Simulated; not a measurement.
Consider a crystal of ErBi in space group Fd-3m (No. 227), with Er on 8b; Bi on 8a.

Level of theory: DFT PBE, scalar-relativistic, plane waves, PAW, and for the lanthanide a 4f-in-core norm-conserving potential. Cutoff 770 eV, Γ-centred mesh, Gaussian smearing, no spin polarisation.

The zero of energy is the elements' standard structures at the same level; no fitted shifts are applied.

Task: Give the relaxed lattice parameters and positions.

Result:

Space group Fd-3m:1 (No. 227). a = 7.788 Å, b = 7.788 Å, c = 7.788 Å, α = 90.00°, β = 90.00°, γ = 90.00°
```
atom  site  symmetry       x       y       z
  Er    8b      -43m  0.0000  0.0000  0.5000
  Bi    8a      -43m  0.2500  0.2500  0.2500
```

It has the NaTl (B32) type. Er has 4 Bi at 3.37 Å, 4 Er at 3.37 Å and 6 Bi at 3.89 Å; Bi has 4 Bi at 3.37 Å, 4 Er at 3.37 Å and 6 Er at 3.89 Å.

Task: Where does its energy lie, and is it a metal?

Result: The formation energy is −0.14 eV/atom. The gap on the 10×10×10 mesh of the 4-atom cell is 0 eV (a metal).

The last run used Gaussian smearing of 0.10 eV. Spin–orbit coupling, which can matter for Bi, is left out. Symmetry constrained the relaxation, so the result can be a saddle point. Another cell of ErBi relaxed alike, in Fm-3m, lies 0.69 eV/atom lower, so this cell isn't the stable form at this level.

The lanthanide is trivalent by construction, without f bands, f moments or other valences. The reference runs of the other elements, and any phases without the lanthanide, used 420 eV, which shifts energies against them by under 10 meV/atom. The lanthanide's reference is the lowest of its hcp, dhcp and fcc cells.

Wall times, where recorded: PBE single point (4 atoms), 3.9 s; PBE cell relaxation (3 runs, 2 to 4 atoms), 17 to 91 s each. They ran on one thread of Arm Neoverse V1. Launch command: `dft run input.yaml --threads 1 --pin off --max-ram 2560MiB --backend cpu --events-out ev --progress --plain --runs-dir out`. This isn't a like-for-like benchmark. The hosts were shared, and the program was a development build.
